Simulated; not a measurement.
AgAu:

```
Ag Au
1.0
     2.91800    0.00000    0.00000
     0.00000    2.91800    0.00000
     0.00000    0.00000    4.18952
Ag Au
1 1
Cartesian
  0.0000 0.0000 0.0000
  1.4590 1.4590 2.0948
```

The cell was built by a generator and needn't be a form met in nature.

* Program: an electronic-structure code
* Task: relaxation of cell and atoms
* Functional: r2SCAN
* Dispersion: D3(BJ)-ATM
* Potentials or basis: built-in PAW
* Cutoff: 500 eV (not typed: the program's choice for these potentials)
* k mesh: 9 × 9 × 6
* Occupations: fermi-dirac, width 0.05 eV
* Spin: no spin polarisation

At the start: volume 17.84 Å³/atom.

Question: Where does the relaxation end?

Answer: It ends after 5 steps and the volume is 17.18 Å³/atom (-3.7 %); space group P4/mmm (No. 123, to 0.05 Å).

The path:
```tsv
step	energy change (eV)	largest force (eV/Å)	volume (Å³)
1	0.0000	0.0000	35.67
2	-0.0206	0.0000	34.53
3	-0.0212	0.0000	34.34
4	-0.0212	0.0000	34.36
5	-0.0206	0.0000	34.36
```

Final structure:
```cif
data_structure
_symmetry_space_group_name_H-M 'P 1'
_symmetry_Int_Tables_number 1
_cell_length_a 2.8699
_cell_length_b 2.8699
_cell_length_c 4.1720
_cell_angle_alpha 90.000
_cell_angle_beta 90.000
_cell_angle_gamma 90.000
_cell_volume 34.36
loop_
_atom_site_label
_atom_site_type_symbol
_atom_site_fract_x
_atom_site_fract_y
_atom_site_fract_z
_atom_site_occupancy
Ag1 Ag 0.00000 0.00000 0.00000 1
Au1 Au 0.50000 0.50000 0.50000 1
```

Caveat: the plane-wave basis is chosen anew once the cell has moved, so the energies of steps on either side of that aren't comparable; pairwise dispersion overbinds metals, which lowers pressure and volume; the PAW data sets come from PBE, with cores solved anew for the run's functional, which leaves a small shift of forces and pressure.

Run time: the run behind this (2 atoms in its input) needed 13 s of wall time on 2 threads of Intel Xeon Platinum 8488C (Sapphire Rapids), with a peak memory of 0.53 GiB. Launch command: `dft run input.yaml --threads 2 --pin off --max-ram 5632MiB --backend cpu --events-out ev --progress --plain --runs-dir out`. The host was shared, so the time is rough. The program was a development build.
